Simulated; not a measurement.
Calculation for LiSe (FeSe-type layer): DFT, PBEsol, all-electron LAPW, scalar-relativistic.

The layer was relaxed from a prototype, whose stability wasn't tested.

Command: `dft run input.yaml --threads 2 --pin off --max-ram 5120MiB --backend cpu --events-out ev --progress --plain --runs-dir out` It took 44 s on 2 threads of Arm Neoverse V1, with other jobs on the host, peak memory 0.4 GiB.

```yaml
crystal:
  lattice:
    - [3.3313666737, 0.0, 0.0]
    - [0.0, 3.3313666737, 0.0]
    - [0.0, 0.0, 19.7159]
  atoms:
    - { symbol: Li, position: [0.0, 0.0, 0.5] }
    - { symbol: Li, position: [0.5, 0.5, 0.5] }
    - { symbol: Se, position: [0.0, 0.5, 0.5942352788] }
    - { symbol: Se, position: [0.5, 0.0, 0.4057647212] }
kpoints:
  mp_grid: { grid: [10, 10, 1] }
  band_path:
    path:
      - [0.0, 0.0, 0.0]
      - [0.0, 0.5, 0.0]
      - [0.5, 0.5, 0.0]
      - [0.0, 0.0, 0.0]
      - [0.0, 0.0, 0.5]
      - [0.0, 0.5, 0.5]
      - [0.5, 0.5, 0.5]
      - [0.0, 0.0, 0.5]
      - [0.0, 0.5, 0.0]
    npoints: 14
scf:
  occupations: { method: fermi_dirac, width: 0.03 }
hamiltonian:
  xc: pbesol
  pseudopotentials: { kind: all_electron, lapw: { basis_error: 0.001 } }
output:
  forces: true
  stress: true
  eigenvalues: true
  populations: true
  dos: { projected: true, de: 0.2, e_range: [-14, 8] }
efield:
  axis: 3
  amplitude: 0
  dipole_correction: true
```

Output:

```
Li: projections on atomic orbitals take those of the free atom 1s2 2s1, of charge +0.00 (hamiltonian.pseudopotentials.projection_atoms)
Se: projections on atomic orbitals take those of the free atom 1s2 2s2 2p6 3s2 3p6 3d10 4s2 4p4, of charge +0.00 (hamiltonian.pseudopotentials.projection_atoms)
LAPW: plane waves up to 7.001 Å⁻¹, error target 1.0e-3 eV per atom; small_component_spin mean_spin; Li in spheres of 1.053 Å, 3 of its electrons in bands, Dirac shells []; Se in spheres of 1.442 Å, 24 of its electrons in bands, Dirac shells [] (how accurate: hamiltonian.pseudopotentials.lapw.basis_error, Limitations)
Engine: dft
Pseudopotentials: kind: all_electron
Pseudopotential: Li, LAPW, valence charge 3, lapw/all_electron/scalar/gaussian/Li, Koelling and Harmon's equation, gaussian nucleus
Pseudopotential: Se, LAPW, valence charge 24, lapw/all_electron/scalar/gaussian/Se, Koelling and Harmon's equation, gaussian nucleus
Functional definition: PBEsol
  exchange = pbesol_x
  correlation = pbesol_c
Crystal: 4 atoms, lattice volume = 218.807 Å³
Basis set: ecut = 186.74724921651733 eV, 1295 PW (Γ), exchange–correlation at level 2
Bands: 33, of which v1, the nominal top of the filled ones, is band 27 counted from 1 (26 counted from 0)
Symmetry: 8 space group operations
k-points: 21 of 100
Non-local potential: Li, projectors of the file, none
Non-local potential: Se, projectors of the file, none
Initial density: superposition of atomic densities (neutral atoms: chi_scale 0, normalization atom)
Initial wavefunctions: plane waves of lowest kinetic energy (no species holds an atomic orbital)
Functional: x = pbesol(κ = 0.804, μ = 0.12345679012345678), c = pbesol(β = 0.046)
iter 1 solved again at ethr=8.92e-3 eV; its pass at ethr=1.00e-1 eV (dr2=4.82e0 eV) is discarded
SCF iter   1: F=—  HF=-132570.245911 eV  |F-HF|=—  |Δ(HF+E_count)|=         —  Δρ=1.76e-2  dr2=4.83e0  ethr=8.92e-3  p=0.000 e·Å  D=1.23e-14 V/Å  ΔV_dip=-0.00 eV  dr2_dipole=4.06e-12  V_vac-E_F(+/−)=7.99/7.99 eV  ⟨swp⟩=2.5  Hψ=4546  notcnv=0
efield: sawtooth ramp at fractional position 0.9500 (placed from the atoms, in the widest stretch of the axis that holds none; the zero of the levels goes with the place), width 0.1000; the density the first Hamiltonian is built on has a dipole p = 0.000 e·Å; the dipole correction subtracts the counter field D = 5.00e-14 V/Å, which shifts the + side's vacuum level by -0.00 eV against the − side's; the planar-averaged density in the ramp window peaks in size at 6.7e-7 e/Å³
preconditioner: auto → Resta (q_TF=auto, 2.161 Å⁻¹)  ε∞=1.8  [insulator: Δε(μ)=0.276 eV  Ē_g=10.219 eV  σ=0.030 eV  W_gap=0.98  n_scr=40 (ndim 8)  ℏωp=9.4 eV  f_vac=0.639  D(μ)=0.08/eV (n_scr^D=0)  ε∞_Penn≈1.8  vacuum switching on, ρ_ref=7.6e-3 e/Å³]
iter 2 solved again at ethr=7.51e-4 eV; its pass at ethr=8.92e-3 eV (dr2=4.05e-1 eV) is discarded
SCF iter   2: F=—  HF=-132569.248689 eV  |F-HF|=—  |Δ(HF+E_count)|=   9.97e-1  Δρ=7.19e-3  dr2=4.05e-1  ethr=7.51e-4  p=0.000 e·Å  D=7.03e-7 V/Å  ΔV_dip=-0.00 eV  dr2_dipole=8.39e-11  V_vac-E_F(+/−)=6.03/6.03 eV  ⟨swp⟩=2.4  Hψ=3736  notcnv=0  defer=1
preconditioner: auto → LDOS  [insulator: Δε(μ)=0.174 eV  Ē_g=10.231 eV  σ=0.030 eV  W_gap=0.90  n_scr=40 (ndim 8)  ℏωp=9.4 eV  f_vac=0.641  D(μ)=0.53/eV (n_scr^D=4)  ε∞_Penn≈1.8  β→1.0]
SCF iter   3: F=—  HF=-132569.128411 eV  |F-HF|=—  |Δ(HF+E_count)|=   1.20e-1  Δρ=1.30e-3  dr2=6.69e-3  ethr=7.51e-4  p=0.000 e·Å  D=6.16e-8 V/Å  ΔV_dip=-0.00 eV  dr2_dipole=1.70e-11  V_vac-E_F(+/−)=6.08/6.08 eV  ⟨swp⟩=3.2  Hψ=2243  notcnv=0
SCF iter   4: F=—  HF=-132569.129857 eV  |F-HF|=—  |Δ(HF+E_count)|=         —  Δρ=2.91e-4  dr2=3.28e-4  ethr=1.24e-5  p=0.000 e·Å  D=2.51e-9 V/Å  ΔV_dip=-0.00 eV  dr2_dipole=2.43e-11  V_vac-E_F(+/−)=5.99/5.99 eV  ⟨swp⟩=3.0  Hψ=2165  notcnv=0
the basis was enlarged: its passes take 273.2 KiB over the memory plan, 2 of 2 planned eigensolver slots
SCF iter   5: F=—  HF=-132569.129057 eV  |F-HF|=—  |Δ(HF+E_count)|=   8.00e-4  Δρ=1.11e-4  dr2=5.38e-5  ethr=6.07e-7  p=-0.000 e·Å  D=-4.86e-7 V/Å  ΔV_dip=0.00 eV  dr2_dipole=4.52e-12  V_vac-E_F(+/−)=5.96/5.96 eV  ⟨swp⟩=3.0  Hψ=2056  notcnv=0
SCF iter   6: F=—  HF=-132569.129052 eV  |F-HF|=—  |Δ(HF+E_count)|=   4.58e-6  Δρ=2.26e-5  dr2=1.39e-6  ethr=9.96e-8  p=0.000 e·Å  D=1.51e-7 V/Å  ΔV_dip=-0.00 eV  dr2_dipole=1.54e-12  V_vac-E_F(+/−)=5.96/5.96 eV  ⟨swp⟩=3.0  Hψ=2111  notcnv=0
SCF iter   7: F=—  HF=-132569.129053 eV  |F-HF|=—  |Δ(HF+E_count)|=   5.53e-7  Δρ=5.88e-6  dr2=1.07e-7  ethr=2.58e-9  p=-0.000 e·Å  D=-8.59e-8 V/Å  ΔV_dip=0.00 eV  dr2_dipole=5.99e-13  V_vac-E_F(+/−)=5.96/5.96 eV  ⟨swp⟩=3.0  Hψ=2066  notcnv=0
SCF iter   8: F=-132569.129053 eV  HF=-132569.129053 eV  |F-HF|=1.85e-8  |Δ(HF+E_count)|=   1.87e-7  Δρ=1.28e-6  dr2=3.43e-9  ethr=1.99e-10  p=0.000 e·Å  D=1.26e-7 V/Å  ΔV_dip=-0.00 eV  dr2_dipole=1.15e-12  V_vac-E_F(+/−)=5.96/5.96 eV  ⟨swp⟩=3.0  Hψ=2103  notcnv=0
SCF 1 converged in 8 iterations: F = -132569.129053 eV  dr2 = 3.43e-9
NSCF: frozen V_eff on 113 k-points
efield: sawtooth ramp at fractional position 0.9500 (kept from the solve that this one continues, or follows in the run), width 0.1000; the density the first Hamiltonian is built on has a dipole p = 0.000 e·Å; the dipole correction subtracts the counter field D = 1.26e-7 V/Å, which shifts the + side's vacuum level by -0.00 eV against the − side's; the planar-averaged density in the ramp window peaks in size at 2.2e-8 e/Å³
SCF converged after 8 iterations
Free energy (F): -132569.129053 eV
Harris-Foulkes:  -132569.129053 eV  (|F-HF|=1.85e-8)
Internal energy: -132569.127858 eV  (E = F + TS)
E sigma→0 (E₀):  -132569.128456 eV
Entropy (-TS):   -0.001195 eV (-0.299 meV/atom)
Fermi energy:    -1.971814 eV
Dipole field:    D = 0.000000 V/Å  (p = 0.000000 e·Å, saw-weighted, corrected)
Work function:   Φ+ = 5.9602 eV   Φ− = 5.9602 eV
Levels:          The Fermi level and band energies are counted from a zero that moves with the ramp; work functions are not
--- Per-component energies (eV) ---
  E_band       = -3886.551857
  E_kinetic    = 135684.307548
  E_xc         = -4798.152572
  E_efield     = 0.000000  (sawtooth field / dipole correction)
  E_electrostatic = -263455.282834  (all electrons and nuclei)
  E_smearing   = -0.001195  (= −TS)
  E_closure    = 0.000000  (closes the sum)
  E_atoms      = -132555.999178  (free atoms, spherical and without spin; not in F)
  Σ components = -132569.129053   (vs F -132569.129053, Δ=0.00e0)
  Basis errors (estimates in eV, not in F): energy 4.5e-4 per atom: plane waves 4.1e-4 (2.4e-4 summed), levels above the bands 3.7e-105, relativity 1.7e-8, radial functions 4.5e-5, core shells 1.3e-9; eigenvalues (radial functions only) 2.5e-6; not estimated: angular momenta, meshes, grids; target (lapw.basis_error) 1.0e-3; muffin-tin radii Li 1.053 Å, Se 1.442 Å
--- Forces (eV/Å), atoms counted from 1 ---
  atom   1  Li    -0.00000000     0.00000000     0.00000091
  atom   2  Li     0.00000000     0.00000000     0.00000091
  atom   3  Se     0.00000000     0.00000000    -0.02656985
  atom   4  Se     0.00000000     0.00000000     0.02656652
  max |Σ_I F_I| component: 1.52e-6 eV/Å
--- Stress (GPa, compression-positive) ---
       -0.020895       0.000000       0.000000
        0.000000      -0.020895       0.000000
        0.000000       0.000000      -0.070670
  P = ⅓ Tr σ = -0.0375 GPa (-0.375 kbar)
--- Band table (eV; the first three rows and the last of 21) ---
  k-point 0: bands = ["-209.0460", "-209.0460", "-148.7531", "-148.7531", "-148.7531", "-148.7531", "-148.6217", "-148.6217", "-49.2008", "-49.2006", "-49.1979", "-49.1979", "-49.1049", "-49.1049", "-49.1049", "-49.1049", "-49.0706", "-49.0703", "-46.7750", "-46.5881", "-14.7611", "-14.6789", "-5.1134", "-4.0518", "-1.7496", "-1.7496", "-1.1763", "-1.1763", "2.4348", "3.1509", "3.7516", "4.0100", "5.0485"]
  k-point 1: bands = ["-209.0460", "-209.0460", "-148.7531", "-148.7531", "-148.7531", "-148.7531", "-148.6217", "-148.6217", "-49.2005", "-49.2003", "-49.1979", "-49.1979", "-49.1050", "-49.1050", "-49.1049", "-49.1049", "-49.0705", "-49.0703", "-46.7701", "-46.5924", "-14.6959", "-14.6142", "-5.0532", "-4.0022", "-2.3924", "-1.8607", "-1.6817", "-1.1289", "2.6344", "3.5707", "3.7324", "4.1500", "5.1354"]
  k-point 2: bands = ["-209.0460", "-209.0460", "-148.7531", "-148.7531", "-148.7531", "-148.7531", "-148.6217", "-148.6217", "-49.1999", "-49.1997", "-49.1981", "-49.1981", "-49.1053", "-49.1053", "-49.1049", "-49.1049", "-49.0702", "-49.0700", "-46.7561", "-46.6050", "-14.5147", "-14.4360", "-4.8938", "-3.9510", "-3.5601", "-3.1738", "-1.4920", "-1.0032", "2.9900", "3.1716", "4.1641", "4.4860", "5.4012"]
  k-point 20: bands = ["-209.0460", "-209.0460", "-148.7531", "-148.7531", "-148.7531", "-148.7531", "-148.6217", "-148.6217", "-49.1994", "-49.1994", "-49.1955", "-49.1955", "-49.1063", "-49.1063", "-49.1056", "-49.1056", "-49.0686", "-49.0686", "-46.6751", "-46.6751", "-13.1769", "-13.1769", "-4.7395", "-4.7395", "-4.7096", "-4.7096", "-3.6040", "-3.6040", "1.2981", "1.2981", "5.3983", "5.3983", "5.7312"]
--- Löwdin populations: 4 sites ---
  site symbol       q [e]
     0     Li      2.4124
     1     Li      2.4124
     2     Se     34.4527
     3     Se     34.4527
  spilling = 0.003647 (of n_electrons = 74.000000)
```

populations.tsv:

```
# site	symbol	l	j	q
# orbitals = lowdin
# n_electrons = 74.000000
# spilling = 0.003647
# projection_atom_Li: 1s2 2s1
# projection_atom_Se: 1s2 2s2 2p6 3s2 3p6 3d10 4s2 4p4
0	Li	0_1S	-	1.974857
0	Li	0_2S	-	0.437494
1	Li	0_1S	-	1.974857
1	Li	0_2S	-	0.437494
2	Se	0_1S	-	1.999996
2	Se	0_2S	-	1.999798
2	Se	0_3S	-	1.995951
2	Se	0_4S	-	1.893685
2	Se	1_2P	-	5.999997
2	Se	1_3P	-	5.999544
2	Se	1_4P	-	4.563879
2	Se	2_3D	-	9.999873
3	Se	0_1S	-	1.999996
3	Se	0_2S	-	1.999798
3	Se	0_3S	-	1.995951
3	Se	0_4S	-	1.893685
3	Se	1_2P	-	5.999997
3	Se	1_3P	-	5.999544
3	Se	1_4P	-	4.563878
3	Se	2_3D	-	9.999873
```

Next run (spin-orbit coupling on), as changes to the input before:

```diff
-    npoints: 14
+    npoints: 8
 scf:
   eigenvalues: true
-  populations: true
-  dos: { projected: true, de: 0.2, e_range: [-14, 8] }
 efield:
   dipole_correction: true
+magnetization:
+  noncollinear: true
+  spin_orbit: true
```

Results part of the output:

```
SCF 1 converged in 8 iterations: F = -132577.205728 eV  dr2 = 7.00e-9
NSCF: frozen V_eff on 65 k-points
efield: sawtooth ramp at fractional position 0.9500 (kept from the solve that this one continues, or follows in the run), width 0.1000; the density the first Hamiltonian is built on has a dipole p = 0.000 e·Å; the dipole correction subtracts the counter field D = 1.50e-6 V/Å, which shifts the + side's vacuum level by -0.00 eV against the − side's; the planar-averaged density in the ramp window peaks in size at 2.8e-8 e/Å³
SCF converged after 8 iterations
Magnetization: |M| = 0.0000 μB,  M = (+0.0000, +0.0000, +0.0000) μB
Absolute magnetization: 0.0000 μB (∫|m|)
  site 0: m = (+0.0000, +0.0000, +0.0000) μB, |m| = 0.0000 μB  (R = 1.05 Å)
[... lines left out ...]
        0.000000       0.000000      -0.070601
  P = ⅓ Tr σ = -0.0151 GPa (-0.151 kbar)
--- Band table (eV; the first three rows and the last of 21) ---
  k-point 0: bands = ["-209.0137", "-209.0137", "-209.0137", "-209.0137", "-152.6790", "-152.6790", "-152.6790", "-152.6790", "-146.8486", "-146.8486", "-146.8486", "-146.8486", "-146.7610", "-146.7610", "-146.7610", "-146.7610", "-49.6951", "-49.6951", "-49.6950", "-49.6950", "-49.6060", "-49.6060", "-49.6059", "-49.6059", "-48.8181", "-48.8181", "-48.8180", "-48.8180", "-48.7418", "-48.7418", "-48.7418", "-48.7418", "-48.7039", "-48.7039", "-48.7038", "-48.7038", "-46.7775", "-46.7775", "-46.5906", "-46.5906", "-14.7513", "-14.7513", "-14.6688", "-14.6688", "-5.1189", "-5.1189", "-4.0625", "-4.0625", "-1.8809", "-1.8809", "-1.6103", "-1.6103", "-1.3239", "-1.3239", "-1.0115", "-1.0115", "2.4369", "2.4369", "3.1539", "3.1539", "3.7518", "3.7518", "4.0087", "4.0087", "5.0457", "5.0457"]
  k-point 1: bands = ["-209.0137", "-209.0137", "-209.0137", "-209.0137", "-152.6790", "-152.6790", "-152.6790", "-152.6790", "-146.8486", "-146.8486", "-146.8486", "-146.8486", "-146.7610", "-146.7610", "-146.7610", "-146.7610", "-49.6950", "-49.6950", "-49.6950", "-49.6950", "-49.6060", "-49.6059", "-49.6059", "-49.6059", "-48.8180", "-48.8180", "-48.8179", "-48.8179", "-48.7419", "-48.7419", "-48.7418", "-48.7418", "-48.7039", "-48.7039", "-48.7037", "-48.7037", "-46.7726", "-46.7726", "-46.5949", "-46.5949", "-14.6861", "-14.6861", "-14.6040", "-14.6040", "-5.0593", "-5.0593", "-4.0143", "-4.0143", "-2.4092", "-2.4092", "-1.8783", "-1.8783", "-1.6558", "-1.6558", "-1.0933", "-1.0933", "2.6360", "2.6360", "3.5728", "3.5728", "3.7324", "3.7324", "4.1493", "4.1493", "5.1324", "5.1324"]
  k-point 2: bands = ["-209.0137", "-209.0137", "-209.0137", "-209.0137", "-152.6790", "-152.6790", "-152.6790", "-152.6790", "-146.8486", "-146.8486", "-146.8486", "-146.8486", "-146.7610", "-146.7610", "-146.7610", "-146.7610", "-49.6949", "-49.6949", "-49.6948", "-49.6948", "-49.6059", "-49.6059", "-49.6059", "-49.6059", "-48.8178", "-48.8178", "-48.8177", "-48.8177", "-48.7420", "-48.7420", "-48.7419", "-48.7419", "-48.7038", "-48.7038", "-48.7036", "-48.7036", "-46.7586", "-46.7586", "-46.6074", "-46.6074", "-14.5048", "-14.5048", "-14.4258", "-14.4258", "-4.9030", "-4.9030", "-3.9705", "-3.9705", "-3.5618", "-3.5618", "-3.1597", "-3.1597", "-1.4822", "-1.4822", "-0.9879", "-0.9879", "2.9887", "2.9887", "3.1756", "3.1756", "4.1645", "4.1645", "4.4854", "4.4854", "5.4008", "5.4008"]
  k-point 20: bands = ["-209.0137", "-209.0137", "-209.0137", "-209.0137", "-152.6790", "-152.6790", "-152.6790", "-152.6790", "-146.8486", "-146.8486", "-146.8486", "-146.8486", "-146.7610", "-146.7610", "-146.7610", "-146.7610", "-49.6938", "-49.6938", "-49.6938", "-49.6938", "-49.6058", "-49.6058", "-49.6058", "-49.6058", "-48.8161", "-48.8161", "-48.8161", "-48.8161", "-48.7425", "-48.7425", "-48.7425", "-48.7425", "-48.7031", "-48.7031", "-48.7031", "-48.7031", "-46.6776", "-46.6776", "-46.6776", "-46.6776", "-13.1660", "-13.1660", "-13.1660", "-13.1660", "-4.8448", "-4.8448", "-4.8448", "-4.8448", "-4.6147", "-4.6147", "-4.6147", "-4.6147", "-3.5875", "-3.5875", "-3.5875", "-3.5875", "1.3006", "1.3006", "1.3006", "1.3006", "5.3999", "5.3999", "5.3999", "5.3999", "5.7345", "5.7345"]
```
